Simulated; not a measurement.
**Calculated electric field gradients for LuPO₄**

The cell is a structure deposited in the COD (listed for 873 K), ions relaxed with PBE at fixed cell.

```cif
data_LuPO4
_symmetry_space_group_name_H-M 'I4_1/amd:1'
_symmetry_Int_Tables_number 141
_cell_length_a 6.8132
_cell_length_b 6.8132
_cell_length_c 5.9814
_cell_angle_alpha 90.000
_cell_angle_beta 90.000
_cell_angle_gamma 90.000
loop_
_atom_site_label
_atom_site_type_symbol
_atom_site_symmetry_multiplicity
_atom_site_Wyckoff_symbol
_atom_site_fract_x
_atom_site_fract_y
_atom_site_fract_z
Lu Lu 4 a 0.0000 0.5000 0.2500
P P 4 b 0.0000 0.0000 0.5000
O O 16 h 0.0000 0.1772 0.3372
```

One atom of each set is listed; the run and its k-mesh use a cell of 12 atoms with edges of 5.67, 5.67, 5.67 Å.

The numbers come from a DFT calculation (r2SCAN, plane waves and PAW, scalar-relativistic, 500 eV cutoff, Γ-centred 5×5×5 k-points, Fermi–Dirac smearing 0.02 eV).

C_Q = eQV_zz/h, which is 24.18 MHz for Q = 1 b and V_zz = 10²¹ V/m²; η = (V_xx − V_yy)/V_zz.

Lu-175: I = 7/2, Q = 3490 mb; ¹⁷O: I = 5/2, Q = -25.58 mb. Quadrupole moments are those of Pyykkö's year-2017 table.

```json
{"site": "Lu", "atoms": "2", "first shell": "8 O at 2.26–2.35 Å", "V_zz (10²¹ V/m²)": "-2.89", "η": "0.00", "C_Q (MHz)": "-243"}
{"site": "P", "atoms": "2", "first shell": "4 O at 1.55 Å", "V_zz (10²¹ V/m²)": "-0.82", "η": "0.00", "C_Q (MHz)": "–"}
{"site": "O", "atoms": "8", "first shell": "1 P at 1.55 Å, 2 Lu at 2.26–2.35 Å", "V_zz (10²¹ V/m²)": "9.47", "η": "0.18", "C_Q (MHz)": "-5.86"}
```

An axis of threefold or higher order runs through Lu and P, so V_zz lies along it and η is zero. At O V_zz points along its shortest bond, to P (within 4°).

P has no stable isotope with a ground-state quadrupole moment in the table, so no C_Q is given.

The largest force is 0.5 eV/Å, so the atoms aren't at the calculated equilibrium and relaxing them would move these values. Without spin–orbit coupling the gradients at and beside Lu can be off by some per cent, at some sites by more.

Time and hardware: the run behind this (12 atoms in its input) took 37 s on one thread of Arm Neoverse V1. Command: `dft run input.yaml --threads 1 --pin off --max-ram 2560MiB --backend cpu --events-out ev --progress --plain --runs-dir out`. The host was shared, and the program was a development build.
